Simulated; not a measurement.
Computed with DFT PBE, scalar-relativistic, plane waves, PAW. Settings: cutoff 420 eV, Γ-centred meshes spaced at most about 0.3 Å⁻¹, and about 0.25 Å⁻¹ or finer for metals (2π included), Gaussian smearing. No spin polarisation.

Each guess is relaxed in cell and atoms at zero pressure, on a coarse mesh first where it starts far from rest and then on a converged one. The steps can't lower the symmetry of the start, but it can rise. Energies are static (0 K, no zero-point motion).

Two unrelaxed guesses for Hf2ZrC3:

Guess 1.

```xyz
6
Lattice="5.1338 0.0000 0.0000 -2.5669 4.4460 0.0000 0.0000 0.0000 4.3879" Properties=species:S:1:pos:R:3 pbc="T T T"
Zr    0.0000    0.0000    2.1940
Hf    2.5669    1.4820    1.4261
Hf    0.0000    2.9640    2.9618
C     2.5669    0.0000    0.0000
C    -1.2834    2.2230    0.0000
C     1.2834    2.2230    0.0000
```

Guess 2.

```xyz
6
Lattice="2.5807 1.4900 4.3664 -2.5807 1.4900 4.3664 0.0000 -2.9800 4.3664" Properties=species:S:1:pos:R:3 pbc="T T T"
Zr    0.0000    0.0000    6.5496
Hf    0.0000    0.0000   11.4405
Hf    0.0000    0.0000    1.6588
C     1.2904   -0.7450    4.3664
C     0.0000    1.4900    4.3664
C    -1.2904   -0.7450    4.3664
```

Question: Where do they end, and which end is lower?

Answer: Guess 2 ends lower, by 141 meV/atom. Guess 1: P-3m1 at 16.7 Å³/atom → P6/mmm at 14.4 Å³/atom; Guess 2: R-3m at 16.8 Å³/atom → R-3m at 15.6 Å³/atom. Counting C atoms around Hf and Zr (those within 1.25 times the shortest such distance or 1.15 times the sum of covalent radii, 1.27 where that leaves under three; the shortest distance is added where it exceeds 1.18 times the sum of covalent radii), the end of guess 1 has Hf 6, Zr 12 from 3.2 Å and the end of guess 2 has Hf 3, Zr 6. End of guess 1. Conventional cell: a = 5.682 Å, c = 3.087 Å. Around Zr lie 2 Zr at 3.09 Å, 12 C at 3.23 Å and 6 Hf at 3.28 Å; Hf has 6 C at 2.25 Å, 2 Hf at 3.09 Å, 3 Zr at 3.28 Å and 3 Hf at 3.28 Å; C has 4 Hf at 2.25 Å, 4 C at 2.84 Å, 2 C at 3.09 Å and 4 Zr at 3.23 Å. End of guess 2. Conventional cell: a = 5.878 Å, c = 9.397 Å. Around Zr lie 6 C at 2.31 Å, 2 Hf at 2.91 Å and 6 Hf at 3.40 Å; Hf has 3 C at 2.16 Å, 1 Zr at 2.91 Å and 3 Zr at 3.40 Å; around C lie 2 Hf at 2.16 Å and 2 Zr at 2.31 Å.

Ends held by symmetry can be saddle points. Neither end is the lowest form computed: that has Zr and Hf ordered on rock salt sites, space group P-3m1 (No. 164) and lies 1.09 eV/atom below the better end. Even the lowest of the cells shown lies +0.19 eV/atom against the elements. Spin–orbit coupling, which can matter for Hf, is left out. Some candidate types were left out of the draw beforehand, so a known form may be missing.
